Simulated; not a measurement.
**P2W: levels along high-symmetry lines**

```
CELL_PARAMETERS angstrom
3.13562 0.00000 0.00000
-1.56781 2.71552 0.00000
0.00000 0.00000 5.23625
ATOMIC_POSITIONS crystal
W 0.00000 0.00000 0.00000
P 0.33333 0.66667 0.32072
P 0.66667 0.33333 0.67928
```

Atoms are numbered in the order listed.

The structure comes from a relaxation in the same program, started in the CdI2 type, and has space group P-3m1. Whether it is a known phase or the ground state wasn't checked.

No spin–orbit coupling, which matters for the heavy atoms here.

Computed with DFT, PBE, all-electron LAPW, scalar-relativistic.

The runs use a Γ-centred 12×12×7 k mesh, Fermi–Dirac smearing of 0.03 eV, basis error target 1 meV/atom, no spin polarisation.

Points in fractions of the reciprocal vectors of this cell: Γ (0, 0, 0), M (0.5, 0, 0), K (0.333, 0.333, 0), A (0, 0, 0.5), L (0.5, 0, 0.5), H (0.333, 0.333, 0.5). The path joins them by straight lines in the order Γ–M–K–Γ–A–L–H–A–L; legs that retrace an earlier one aren't tabulated. Energies are in eV from the Fermi level.

Q: Metal or insulator at this level of theory?

A: No gap opens: metallic or semimetallic.

Q: Tabulate bands 30 to 35, counted from the lowest band of the run, along the path.

A: 
| k (1/Å) | point | band 30 | band 31 | band 32 | band 33 | band 34 | band 35 |
| --- | --- | --- | --- | --- | --- | --- | --- |
| 0.00 | Γ | -1.03 | 0.17 | 0.17 | 2.83 | 2.83 | 3.37 |
| 0.29 |  | -1.12 | -0.55 | -0.20 | 0.96 | 1.96 | 2.70 |
| 0.58 |  | -2.04 | -1.52 | -0.78 | -0.11 | 1.55 | 2.34 |
| 0.87 |  | -2.78 | -2.17 | -1.10 | -0.42 | 2.17 | 2.92 |
| 1.16 | M | -2.30 | -2.21 | -1.22 | -0.67 | 2.79 | 3.50 |
| 1.32 |  | -2.53 | -2.27 | -2.05 | 0.47 | 2.80 | 3.55 |
| 1.49 |  | -3.60 | -2.40 | -1.66 | 1.46 | 2.89 | 3.65 |
| 1.66 |  | -3.14 | -2.59 | -1.38 | 1.97 | 3.19 | 3.55 |
| 1.82 | K | -2.77 | -2.77 | -1.30 | 2.07 | 3.54 | 3.67 |
| 2.16 |  | -3.25 | -2.84 | -1.41 | 1.17 | 3.14 | 3.91 |
| 2.49 |  | -2.60 | -2.09 | -1.03 | -0.26 | 2.04 | 3.78 |
| 2.83 |  | -1.18 | -0.62 | -0.47 | 0.63 | 1.58 | 3.39 |
| 3.16 | Γ | -1.03 | 0.17 | 0.17 | 2.83 | 2.83 | 3.37 |
| 3.31 |  | -1.22 | 0.14 | 0.14 | 2.35 | 2.35 | 3.65 |
| 3.46 |  | -1.78 | 0.08 | 0.08 | 1.81 | 1.81 | 3.56 |
| 3.61 |  | -2.40 | 0.02 | 0.02 | 1.44 | 1.44 | 3.48 |
| 3.76 | A | -2.38 | 0.00 | 0.00 | 1.31 | 1.31 | 3.46 |
| 4.05 |  | -1.92 | -1.32 | -0.61 | 0.95 | 2.02 | 4.36 |
| 4.34 |  | -2.44 | -2.01 | -0.43 | 0.90 | 2.68 | 2.83 |
| 4.63 |  | -2.97 | -2.36 | 0.70 | 0.85 | 2.87 | 2.90 |
| 4.92 | L | -3.18 | -2.33 | 1.16 | 1.50 | 2.71 | 2.94 |
| 5.08 |  | -3.43 | -2.32 | 0.30 | 1.12 | 2.48 | 3.56 |
| 5.25 |  | -3.74 | -2.37 | -0.85 | 0.59 | 1.82 | 3.27 |
| 5.42 |  | -3.95 | -2.47 | -1.72 | 0.64 | 1.30 | 2.64 |
| 5.59 | H | -4.31 | -2.25 | -2.25 | 1.02 | 1.02 | 2.20 |
| 5.92 |  | -3.04 | -2.34 | -1.49 | 0.28 | 1.29 | 3.49 |
| 6.25 |  | -2.82 | -1.66 | -1.25 | 0.75 | 2.39 | 2.85 |
| 6.59 |  | -1.90 | -1.27 | -0.96 | 0.88 | 2.25 | 4.44 |
| 6.92 | A | -2.38 | 0.00 | 0.00 | 1.31 | 1.31 | 3.46 |

Cost: the run behind this (3 atoms in its input) took 55 s on one thread (processor not recorded). Launch command: `dft run input.yaml --threads 1 --pin off --max-ram 3072MiB --backend cpu --events-out ev --progress --plain --runs-dir out`. The program was a development build.
